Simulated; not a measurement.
Structure relaxation of Mg₃F

Computed with DFT PBE, scalar-relativistic, plane waves, PAW. Cutoff 420 eV, Γ-centred k mesh, Gaussian smearing, no spin polarisation in the final step.

Mg₃F was placed on the A15 structure type (Pm-3n, No. 223), with F in place of Si, Mg in place of Cr, at a guessed volume.

```xyz
8
Lattice="5.1674 0.0000 0.0000 0.0000 5.1674 0.0000 0.0000 0.0000 5.1674" Properties=species:S:1:pos:R:3 pbc="T T T"
Mg    0.0000    2.5837    1.2919
Mg    0.0000    2.5837    3.8756
Mg    1.2919    0.0000    2.5837
Mg    3.8756    0.0000    2.5837
Mg    2.5837    3.8756    0.0000
Mg    2.5837    1.2919    0.0000
F     0.0000    0.0000    0.0000
F     2.5837    2.5837    2.5837
```

Cell and atoms relax at zero pressure; the relaxation can't lower the symmetry of the start. After a coarse first stage the cell is made exact in the group found at 0.06 Å.

The zero of energy is the elements' standard structures at the same level (F₂ as a molecule); no fitted shifts are applied.

(1) Which crystal results?

(2) What are its volume, energy, density and gap?

Results:

(1) It keeps Pm-3n (No. 223). The result has the A15 structure. Conventional cell: a = 5.480 Å. Mg is coordinated by 2 Mg at 2.74 Å, 4 F at 3.06 Å and 8 Mg at 3.36 Å; F has 12 Mg at 3.06 Å.

Space group Pm-3n (No. 223). a = 5.480 Å, b = 5.480 Å, c = 5.480 Å, α = 90.00°, β = 90.00°, γ = 90.00°
```csv
atom,site,symmetry,x,y,z
Mg,6c,-4m.2,0.0000,0.5000,0.2500
F,2a,m-3.,0.0000,0.0000,0.0000
```

(2) The volume per atom is 20.57 Å³ and the density is 1.85 g/cm³. The energy over the elements is -0.53 eV/atom and the gap on the 8×8×8 mesh is 0 eV (a metal).

The final run used a 8×8×8 mesh on its 8-atom cell and 0.10 eV smearing. For metals, differences of a few meV/atom aren't resolved. Symmetry constrained the relaxation, so the result can be a saddle point.

Cost: 3 runs of about 0.99 core-minutes in all, on Arm Neoverse V2 (shared hosts).